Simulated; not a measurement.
# BaGaGeH (P3m1) at 2 levels of theory

One geometry, relaxed with PBE; plane waves with PAW potentials, scalar-relativistic. No spin polarisation. Gaps are the least over mesh and band path; pressure is positive in compression.

```cif
data_structure
_symmetry_space_group_name_H-M 'P3m1'
_symmetry_Int_Tables_number 156
_cell_length_a 4.3699
_cell_length_b 4.3699
_cell_length_c 5.2461
_cell_angle_alpha 90.000
_cell_angle_beta 90.000
_cell_angle_gamma 120.000
_cell_volume 86.76
loop_
_atom_site_label
_atom_site_type_symbol
_atom_site_symmetry_multiplicity
_atom_site_Wyckoff_symbol
_atom_site_fract_x
_atom_site_fract_y
_atom_site_fract_z
_atom_site_occupancy
Ba1 Ba 1 c 0.66667 0.33333 0.99972 1
Ga1 Ga 1 b 0.33333 0.66667 0.44995 1
Ge1 Ge 1 a 0.00000 0.00000 0.55453 1
H1 H 1 b 0.33333 0.66667 0.11591 1
```

```tsv
level	cutoff (eV)	k mesh	gap (eV)	pressure (GPa)
PBE	420	12×12×8	0.06	0.0
```

Problem. What comes out on the same cell with LDA?

Solution.
```csv
level,cutoff (eV),k mesh,gap (eV),pressure (GPa)
LDA,420,12×12×8,0.04,-4.1
```

Spin-orbit coupling matters for the bands of heavy elements and is left out.

It comes from a database structure that was distorted and then relaxed.

Wall times with 4 atoms in the input, where recorded: LDA single point, 4 min; PBE single point, 4.6 min; PBE cell relaxation, 8.3 min. They ran on one thread of Intel Xeon at 2.5 GHz (Skylake/Cascade Lake). This isn't a like-for-like benchmark. The hosts were shared with other jobs. The program was a development build.
